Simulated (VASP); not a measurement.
Wanted: the native input for a VASP 6.6.1 run.

* Task: single point
* Functional: PBE
* Potentials or basis: VASP PAW PBE potentials, release 64 (B, N)
* Cutoff: 520 eV
* k mesh: 1 × 1 × 1
* Occupations: gaussian, width 0.05 eV
* Spin: collinear spin, typed start
* Dipole correction: no
* Further INCAR settings: LREAL = Auto; ALGO = Fast; EDIFF = 1e-07; NBANDS = 92

The structure of B16N17 lies in POSCAR:

```
B16N17
1.0
   10.0400000000      0.0000000000      0.0000000000
   -5.0200000000      8.6948950000      0.0000000000
    0.0000000000      0.0000000000     11.0000000000
B N
16 17
Direct
    0.0010124785     -0.0009073140      0.0889000000
    0.0003677960      0.2485369864      0.0852128182
    0.0009260682      0.4988126941      0.0888680909
    0.0010026355      0.7507220041      0.0945350909
    0.2503879105     -0.0011476849      0.0812508182
    0.2491976065      0.2480683205      0.0814246364
    0.2500857829      0.4988120041      0.0888647273
    0.2506999511      0.7492024918      0.0853043636
    0.5006662714     -0.0011443496      0.0812462727
    0.5001318796      0.2480647552      0.0822277273
    0.4941879964      0.4946267896      0.0983931818
    0.5019174619      0.7507247644      0.0945225455
    0.7502797896     -0.0009083491      0.0888955455
    0.7510707828      0.2480678605      0.0814220000
    0.7526375311      0.4946220742      0.0984080000
    0.7546860914      0.7571763661      0.1311571818
    0.1675175551      0.0824809270      0.0803288182
    0.1672208876      0.3324204605      0.0846654545
    0.1672363661      0.5822729314      0.0877343636
    0.1674103408      0.8322894066      0.0844279091
    0.4172763691      0.0823545310      0.0800676364
    0.4162823522      0.3313820351      0.0833013636
    0.4170417918      0.5819242211      0.0963905455
    0.4170763202      0.8322922819      0.0844227273
    0.6671630268      0.0824802370      0.0803212727
    0.6672971763      0.3313788148      0.0833038182
    0.6636108562      0.5750235052      0.1178974545
    0.6663615807      0.8348229622      0.0998931818
    0.9174991352      0.0827984697      0.0884295455
    0.9174004467      0.3324216106      0.0846636364
    0.9170801610      0.5819230710      0.0964068182
    0.9206600528      0.8348246874      0.0999006364
    0.7031871930      0.6541532704      0.2417572727
```

The cell was built by a generator and needn't be a form met in nature.

These files were run (other wordings do the same):

INCAR

```
SYSTEM = B16N17
  PREC = Accurate
  ENCUT = 520
  EDIFF = 1E-7
  ISMEAR = 0
  SIGMA = 0.05
  LREAL = Auto
  LASPH = .TRUE.
  NELM = 150
  ALGO = Fast
  ISIF = 2
  LWAVE = .FALSE.
  LCHARG = .TRUE.
  ISPIN = 2
  MAGMOM = 0 0 0 0 0 0 0 0 0 0 0 0 0 0 0 0 0 0 0 0 0 0 0 0 0 0 0 0 0 0 0 0 0.48
  LORBIT = 11
  GGA = PE
  LELF = .TRUE.
  LVHAR = .TRUE.
  NBANDS = 92
```

KPOINTS

```
regular mesh
0
G
  1 1 1
  0 0 0
```

Potentials or basis: VASP PAW PBE potentials, release 64 (B, N).

Command:

```bash
$ cat potpaw_PBE.64/B/POTCAR potpaw_PBE.64/N/POTCAR > POTCAR
$ mpirun -np 1 vasp_gam > vasp.out
```

It gave:

- Largest force: 0.113 eV/Å
- Band gap on the k mesh: 1.33 eV, direct
- Net moment: 1.00 μB per cell
- Site moments: B +0.00, -0.00, +0.02, -0.02; N +0.00, -0.00, +0.01, +0.02, +0.60 μB
- Valence electrons inside the program's atomic spheres: B 2.17, 2.16, 2.15; N 4.02, 4.01, 3.93, 3.58

Wall time 12 min on 1 thread of Intel(R) Xeon(R) Platinum 8259CL CPU @ 2.50GHz (Skylake/Cascade Lake) (shared host), peak memory 1.4 GiB.
